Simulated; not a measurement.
## TiP: from a trial structure to a relaxed crystal

Computed with an electronic-structure code, DFT PBE, scalar-relativistic, plane waves, PAW. Cutoff 420 eV, Γ-centred k mesh, Gaussian smearing, no spin polarisation in the final step.

The start puts TiP on the nickel arsenide structure type (P6_3/mmc, No. 194), with Ti in place of Ni, P in place of As, at a guessed volume.

```
CELL_PARAMETERS angstrom
3.63721 0.00000 0.00000
-1.81861 3.14992 0.00000
0.00000 0.00000 5.19602
ATOMIC_POSITIONS crystal
Ti 0.00000 0.00000 0.00000
Ti 0.00000 0.00000 0.50000
P 0.33333 0.66667 0.25000
P 0.66667 0.33333 0.75000
```

Cell and atoms relax at zero pressure; the relaxation can't lower the symmetry of the start. After a coarse first stage the cell is made exact in the group found at 0.06 Å.

The zero of energy is the elements' standard structures at the same level; no fitted shifts are applied.

(1) Describe the relaxed structure.

(2) What are its volume, energy, density and gap?

Answers

(1) It keeps P6_3/mmc (No. 194). The result has the nickel arsenide (Ti on Ni sites) structure. Conventional cell: a = 3.493 Å, c = 6.003 Å. Ti has 6 P at 2.51 Å; P has 6 Ti at 2.51 Å.

```xyz
4
Lattice="3.4929 0.0000 0.0000 -1.7465 3.0250 0.0000 0.0000 0.0000 6.0028" Properties=species:S:1:pos:R:3 pbc="T T T"
Ti    0.0000    0.0000    0.0000
Ti    0.0000    0.0000    3.0014
P     0.0000    2.0166    1.5007
P     1.7465    1.0083    4.5021
```

(2) The volume per atom is 15.86 Å³. The density is 4.13 g/cm³ and the energy over the elements is -1.16 eV/atom. The gap on the 18×18×8 mesh is 0 eV (a metal).

The final run used a 18×18×8 mesh on its 4-atom cell and 0.10 eV smearing. The k mesh leaves about 4 meV/atom of noise in metals. A structure relaxed within its symmetry needn't be a true minimum.

Cost: 3 runs of about 0.37 core-minutes in all, on AMD EPYC 9B45 (Zen 5) (shared hosts).